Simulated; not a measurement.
# A S vacancy in chalcopyrite AgInS2, 63 atoms, charge 0

These are results of DFT, PBEsol, PAW, plane waves, not measurements.

Command:

```sh
dft run in.yaml --threads 8 --pin off --max-ram 118750MiB --runs-dir r --events-out ev --progress --plain --backend cuda --devices 0, --max-vram 170GiB
```

The input less its lattice and atoms:

```yaml
crystal:
  symmetry: { detect: false }
kpoints:
  mp_grid: { grid: [1, 1, 1], shift: [0.25, 0.25, 0.25] }
hamiltonian:
  xc: pbesol
scf:
  occupations: { method: fermi_dirac, width: 0.01 }
relax:
  f_tol: 0.03
  max_steps: 80
  escape_saddle: false
  adjacent_minimum: "off"
output:
  forces: true
  eigenvalues: true
  populations: true
```

Start:

```
Ag In S
1.0
    11.60643   -0.00016   -0.00013
    -0.00016   11.60643   -0.00013
    -0.00012   -0.00012   11.32739
Ag In S
16 16 31
Direct
  0.99943 0.00035 0.00268
  0.00191 0.50271 0.99836
  0.49746 0.99870 0.00011
  0.50091 0.50182 0.00151
  0.00001 0.25049 0.25169
  0.99857 0.75050 0.24696
  0.49867 0.24855 0.24853
  0.49762 0.75159 0.25037
  0.24812 0.00392 0.75126
  0.25213 0.50036 0.74960
  0.74882 0.00209 0.75009
  0.75066 0.49961 0.75123
  0.24749 0.24887 0.50139
  0.25126 0.74821 0.50044
  0.75047 0.24917 0.50260
  0.75153 0.75098 0.49965
  0.00127 0.00345 0.50108
  0.99646 0.50041 0.50176
  0.49710 0.99658 0.50073
  0.49707 0.50035 0.49902
  0.25014 0.99917 0.25163
  0.24639 0.49989 0.24709
  0.74854 0.00085 0.24900
  0.75074 0.50084 0.24697
  0.24676 0.24904 0.00199
  0.25376 0.74910 0.99886
  0.74740 0.25042 0.99809
  0.75016 0.74906 0.99784
  0.99909 0.24914 0.74881
  0.99833 0.75215 0.75111
  0.49662 0.24957 0.75042
  0.50253 0.74815 0.74801
  0.12213 0.12413 0.12471
  0.12921 0.62628 0.12324
  0.62690 0.12430 0.12865
  0.63073 0.62328 0.12467
  0.12179 0.12477 0.62667
  0.12378 0.62508 0.62391
  0.62557 0.12444 0.62324
  0.37205 0.37535 0.12692
  0.37290 0.87457 0.12651
  0.87428 0.37352 0.12264
  0.87044 0.87781 0.12500
  0.37256 0.12247 0.37458
  0.37583 0.61960 0.37234
  0.87622 0.12594 0.37625
  0.87314 0.61963 0.37365
  0.12849 0.37699 0.37552
  0.12497 0.87499 0.37442
  0.62339 0.37701 0.37564
  0.62751 0.87595 0.37597
  0.12234 0.37143 0.87566
  0.12141 0.87471 0.87579
  0.62590 0.37422 0.87677
  0.62404 0.87473 0.87397
  0.37647 0.37644 0.62508
  0.37882 0.87675 0.62613
  0.87531 0.37678 0.62857
  0.87824 0.87320 0.62402
  0.37603 0.12639 0.87639
  0.37982 0.62512 0.87673
  0.87173 0.12571 0.87231
  0.87707 0.62759 0.87695
```

Steps:

```
 step  energy less the first (eV)  largest force component (eV/Å)
start                       0.000                           0.736
    1                      -0.598                           0.495
    2                      -0.889                           0.227
    3                      -1.011                           0.185
    4                      -1.078                           0.129
    5                      -1.147                           0.148
    6                      -1.193                           0.072
    7                      -1.197                           0.064
    8                      -1.205                           0.052
    9                      -1.206                           0.037
   10                      -1.207                           0.006
```

A structure on the way, about -0.89 eV from the start:

```
Ag In S
1.0
    11.60643   -0.00016   -0.00013
    -0.00016   11.60643   -0.00013
    -0.00012   -0.00012   11.32739
Ag In S
16 16 31
Direct
  0.99988 0.00045 0.00194
  0.00060 0.50197 0.99862
  0.49948 0.99765 0.99860
  0.49920 0.50243 0.00163
  0.00019 0.25110 0.25173
  0.99816 0.74969 0.25012
  0.49988 0.25159 0.25168
  0.49859 0.75061 0.25111
  0.25070 0.00160 0.75052
  0.25314 0.50120 0.75002
  0.74696 0.00010 0.75149
  0.74926 0.50037 0.75179
  0.24954 0.25051 0.50122
  0.25270 0.74916 0.50177
  0.74840 0.25051 0.50089
  0.75068 0.75027 0.49918
  0.99957 0.99956 0.49948
  0.00014 0.50078 0.50102
  0.49691 0.99865 0.50177
  0.51144 0.51897 0.51895
  0.24928 0.99938 0.25082
  0.25009 0.50120 0.25066
  0.74919 0.00024 0.25128
  0.74808 0.49756 0.24987
  0.24905 0.25017 0.00075
  0.25302 0.74906 0.99717
  0.74881 0.25059 0.99910
  0.74708 0.75216 0.99788
  0.99794 0.25061 0.75069
  0.00113 0.75069 0.74981
  0.49816 0.25017 0.74844
  0.51470 0.72701 0.72557
  0.12592 0.12443 0.12562
  0.12676 0.62638 0.12438
  0.62637 0.12485 0.12489
  0.62768 0.62519 0.12509
  0.12114 0.12459 0.62618
  0.12306 0.62483 0.62563
  0.62120 0.12458 0.62428
  0.37150 0.37480 0.12547
  0.37214 0.87454 0.12537
  0.87258 0.37475 0.12396
  0.87067 0.87492 0.12478
  0.37410 0.12242 0.37537
  0.37666 0.62123 0.37621
  0.87407 0.12328 0.37571
  0.87162 0.62175 0.37670
  0.12422 0.37796 0.37601
  0.12387 0.87569 0.37537
  0.62141 0.38267 0.38032
  0.62370 0.87508 0.37745
  0.12428 0.37243 0.87434
  0.12456 0.87285 0.87576
  0.62254 0.37452 0.87327
  0.61988 0.86585 0.86781
  0.37891 0.37642 0.62306
  0.37823 0.87273 0.62809
  0.87386 0.37696 0.62468
  0.87546 0.87386 0.62554
  0.37484 0.12735 0.87580
  0.37821 0.62768 0.87232
  0.87281 0.12622 0.87411
  0.87235 0.62841 0.87264
```

End:

```
Ag In S
1.0
    11.60643   -0.00016   -0.00013
    -0.00016   11.60643   -0.00013
    -0.00012   -0.00012   11.32739
Ag In S
16 16 31
Direct
  0.99955 0.00018 0.00242
  0.99775 0.49792 0.00796
  0.50638 0.99317 0.98852
  0.49433 0.50248 0.00255
  0.00099 0.24962 0.25032
  0.99655 0.74968 0.24673
  0.50800 0.25947 0.26537
  0.49656 0.74822 0.25052
  0.25522 0.99917 0.75187
  0.24639 0.49287 0.75229
  0.73625 0.99728 0.76265
  0.78615 0.47144 0.78057
  0.25285 0.25224 0.49787
  0.24448 0.75801 0.49958
  0.73862 0.25246 0.49299
  0.78510 0.78115 0.47207
  0.00015 0.00578 0.49794
  0.00253 0.49840 0.50197
  0.49788 0.99851 0.50193
  0.50148 0.53424 0.53203
  0.25201 0.99892 0.24747
  0.25308 0.50215 0.25259
  0.74668 0.00131 0.24703
  0.74253 0.50050 0.25403
  0.25147 0.25102 0.00127
  0.25329 0.74806 0.99616
  0.74596 0.24943 0.00175
  0.74207 0.75051 0.99413
  0.99970 0.24393 0.75135
  0.00341 0.75254 0.74847
  0.49880 0.25226 0.74658
  0.50181 0.71452 0.71502
  0.12721 0.12446 0.12425
  0.12872 0.62549 0.12465
  0.61964 0.12505 0.12453
  0.62449 0.62466 0.12394
  0.12643 0.12433 0.62519
  0.12367 0.62449 0.62530
  0.62179 0.12382 0.62506
  0.37390 0.37303 0.12939
  0.37452 0.87475 0.12085
  0.86603 0.37390 0.12996
  0.86609 0.87388 0.12075
  0.37604 0.12124 0.37385
  0.37170 0.62731 0.37906
  0.86984 0.12512 0.37352
  0.87624 0.61935 0.37477
  0.12471 0.37715 0.37330
  0.11934 0.87996 0.36988
  0.61512 0.39865 0.39365
  0.62289 0.87559 0.37356
  0.11935 0.36952 0.87846
  0.12592 0.87394 0.87597
  0.62267 0.37503 0.87524
  0.61134 0.84992 0.85604
  0.37795 0.37688 0.62249
  0.37770 0.87196 0.62548
  0.87808 0.36661 0.61946
  0.87930 0.88436 0.63155
  0.37668 0.12912 0.87460
  0.37258 0.62239 0.86962
  0.86959 0.12423 0.87621
  0.87902 0.63163 0.87721
```

The run converged.

Time: 9.5 s of wall time on one NVIDIA GB200 with 8 processor threads, on a host shared with other runs; peak host memory 2.1 GiB.

(1) How much energy did the relaxation gain, and which atom moved most?

Answers

(1) 1.21 eV in 10 steps, from a start with small random displacements; atom 12 (Ag) moved 0.62 Å, the median atom 0.07 Å (drift of the whole cell removed).
